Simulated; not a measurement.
Theory: DFT PBE, scalar-relativistic, plane waves, PAW. All cells share a 420 eV cutoff and Γ-centred k meshes spaced at most about 0.3 Å⁻¹ (about 0.25 or finer for metals, 2π included). No spin polarisation.

These are static total energies at zero pressure.

Two relaxed structures of Hg₂O:

A.

```
Hg O
1.0
     3.46679    0.00000    0.00000
     0.00000    3.46679    0.00000
     0.00000    0.00000    4.83181
Hg O
2 1
Direct
  0.50000 0.00000 0.68605
  0.00000 0.50000 0.31395
  0.00000 0.00000 0.00000
```

B.

```
Hg O
1.0
     3.59688   -3.50351    0.00000
     3.59688    3.50351    0.00000
     0.00000    0.00000    6.72378
Hg O
4 2
Direct
  0.00000 0.00000 0.50000
  0.00000 0.00000 0.00000
  0.43897 0.56103 0.25000
  0.56103 0.43897 0.75000
  0.15737 0.84263 0.75000
  0.84263 0.15737 0.25000
```

Question: Which would you expect to be lower, and how large is the difference?

Answer: B is lower, by 66 meV/atom. A has space group P-4m2 (No. 115), 19.4 Å³/atom and no gap on its mesh; B has space group Cmcm (No. 63), 28.2 Å³/atom and a gap of 0.89 eV. Counting O atoms around Hg (those within 1.25 times the shortest such distance or 1.15 times the sum of covalent radii; the shortest distance is added where it is long for a bond; a slash parts the counts of unlike sites), A has Hg 2 and B has Hg 1 from 2.8 Å/2. In A, around Hg lie 2 O at 2.30 Å; O has 4 Hg at 2.30 Å. In B, Hg on a site of symmetry 2/m has 2 O at 2.01 Å; around Hg on a site of symmetry m2m lies 1 O at 2.83 Å (long contacts); O has 2 Hg at 2.01 Å and 1 Hg at 2.83 Å. Both come from invented guesses. The lowest form computed isn't among them: it has space group C2 (No. 5), 22.5 Å³/atom and lies 14 meV/atom below the best shown.

No dispersion correction is applied, so the spacing and binding between layers, chains or molecules are poorly described (Cmcm), and this can change margins and order among such cells. Spin–orbit coupling, which can matter for Hg, is left out. Kohn–Sham gaps at this level usually fall short of measured ones. The missing spin–orbit coupling can work the other way here. Cells relaxed within their symmetry can be saddle points. Some candidate types were left out of the draw beforehand, so a known form may be missing.
